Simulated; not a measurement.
All numbers below come from an electronic-structure code, DFT PBE, scalar-relativistic, plane waves, PAW. All cells share a 420 eV cutoff and Γ-centred k meshes spaced at most about 0.3 Å⁻¹ (about 0.25 or finer for metals, 2π included). No spin polarisation.

These are static total energies at zero pressure.

Two forms of Sn2GeN2 were relaxed alike.

A.

```cif
data_structure
_symmetry_space_group_name_H-M 'Cmmm'
_symmetry_Int_Tables_number 65
_cell_length_a 6.5222
_cell_length_b 8.9322
_cell_length_c 8.8887
_cell_angle_alpha 90.000
_cell_angle_beta 90.000
_cell_angle_gamma 90.000
_cell_volume 517.84
loop_
_atom_site_label
_atom_site_type_symbol
_atom_site_symmetry_multiplicity
_atom_site_Wyckoff_symbol
_atom_site_fract_x
_atom_site_fract_y
_atom_site_fract_z
_atom_site_occupancy
Sn1 Sn 4 k 0.00000 0.00000 0.23459 1
Sn2 Sn 4 j 0.50000 0.29756 0.50000 1
Ge1 Ge 4 i 0.50000 0.69998 0.00000 1
N1 N 4 l 0.50000 0.00000 0.30256 1
N2 N 4 l 0.50000 0.00000 0.82288 1
```

B.

```cif
data_structure
_symmetry_space_group_name_H-M 'P-3m1'
_symmetry_Int_Tables_number 164
_cell_length_a 3.1469
_cell_length_b 3.1469
_cell_length_c 9.8507
_cell_angle_alpha 90.000
_cell_angle_beta 90.000
_cell_angle_gamma 120.000
_cell_volume 84.48
loop_
_atom_site_label
_atom_site_type_symbol
_atom_site_symmetry_multiplicity
_atom_site_Wyckoff_symbol
_atom_site_fract_x
_atom_site_fract_y
_atom_site_fract_z
_atom_site_occupancy
Sn1 Sn 2 d 0.33333 0.66667 0.31640 1
Ge1 Ge 1 a 0.00000 0.00000 0.00000 1
N1 N 2 d 0.33333 0.66667 0.10242 1
```

Task: Which would you expect to be lower, and how large is the difference?

Result: B is lower, by 182 meV/atom. A has space group Cmmm (No. 65), 25.9 Å³/atom and no gap on its mesh; B has space group P-3m1 (No. 164), 16.9 Å³/atom and no gap. The shortest distance is 1.12 Å (N–N) in A and 2.08 Å (Ge–N) in B. A holds N–N pairs as short as in free N₂ molecules (shortest 1.12 Å); in B the shortest N–N distance is 2.72 Å. Even the lower one lies +0.25 eV/atom against the reference forms of the elements (uncorrected), so neither is stable at this level. In A, Sn on a site of symmetry mm2 is surrounded by 2 Ge at 2.75 Å, 2 Sn at 2.97 Å and 4 N at 3.30–3.32 Å; Ge has 2 Sn at 2.75 Å and 2 N at 3.11 Å; around N on its first site lie 1 N at 1.12 Å and 4 Sn at 3.19–3.32 Å; 2 more sites not described. In B, Sn has 1 N at 2.11 Å; Ge is surrounded by 6 N at 2.08 Å; around N lie 3 Ge at 2.08 Å and 1 Sn at 2.11 Å. Both come from invented guesses.

No dispersion correction is applied, so the spacing and binding between layers, chains or molecules are poorly described (P-3m1), and this can change margins and order among such cells. The zero gap of P-3m1 may come from the functional, which often closes small gaps. Cells relaxed within their symmetry can be saddle points.
